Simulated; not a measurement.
Level of theory: DFT PBE, scalar-relativistic, plane waves, PAW. All cells share a 420 eV cutoff and Γ-centred k meshes spaced at most about 0.3 Å⁻¹ (about 0.25 or finer for metals, 2π included). No spin polarisation.

Temperature and zero-point effects are left out.

Question: Order these relaxed structures of Si3B4 by energy, lowest first, with the energy over the lowest of them.
1.

Space group Pm-3m (No. 221). a = 4.143 Å, b = 4.143 Å, c = 4.143 Å, α = 90.00°, β = 90.00°, γ = 90.00°
```tsv
atom	site	symmetry	x	y	z
Si	3c	4/mm.m	0.0000	0.5000	0.5000
B	3d	4/mm.m	0.5000	0.0000	0.0000
B	1a	m-3m	0.0000	0.0000	0.0000
```

2.

Space group Fm-3m (No. 225). a = 8.782 Å, b = 8.782 Å, c = 8.782 Å, α = 90.00°, β = 90.00°, γ = 90.00°
```json
{"atom": "Si", "site": "24d", "symmetry": "m.mm", "x": "0.2500", "y": "0.0000", "z": "0.7500"}
{"atom": "B", "site": "32f", "symmetry": ".3m", "x": "0.1064", "y": "0.3936", "z": "0.6064"}
```

3.

Space group P-43m (No. 215). a = 4.843 Å, b = 4.843 Å, c = 4.843 Å, α = 90.00°, β = 90.00°, γ = 90.00°
| atom | site | symmetry | x | y | z |
| --- | --- | --- | --- | --- | --- |
| Si | 3d | -42.m | 0.0000 | 0.0000 | 0.5000 |
| B | 4e | .3m | 0.1544 | 0.1544 | 0.8456 |

4.

Space group Pm-3n (No. 223). a = 5.749 Å, b = 5.749 Å, c = 5.749 Å, α = 90.00°, β = 90.00°, γ = 90.00°
```tsv
atom	site	symmetry	x	y	z
Si	6c	-4m.2	0.2500	0.0000	0.5000
B	8e	.32	0.2500	0.2500	0.2500
```

Answer: 3 (0 meV/atom), 2 (58 meV/atom), 1 (114 meV/atom), 4 (476 meV/atom). Counting B atoms around Si (those within 1.25 times the shortest such distance or 1.15 times the sum of covalent radii): cell 3 has Si 4; cell 2 has Si 4; cell 1 has Si 4; cell 4 has Si 4. Cell 2 holds B–B units of three or more atoms (shortest 1.87 Å) (bonds between like non-metal atoms; other contacts aren't counted). All come from invented guesses. Even the lowest of the cells shown lies +0.69 eV/atom against the elements.

Cells relaxed within their symmetry can be saddle points. Some types were kept out of the candidates beforehand, so the set may lack a known form.
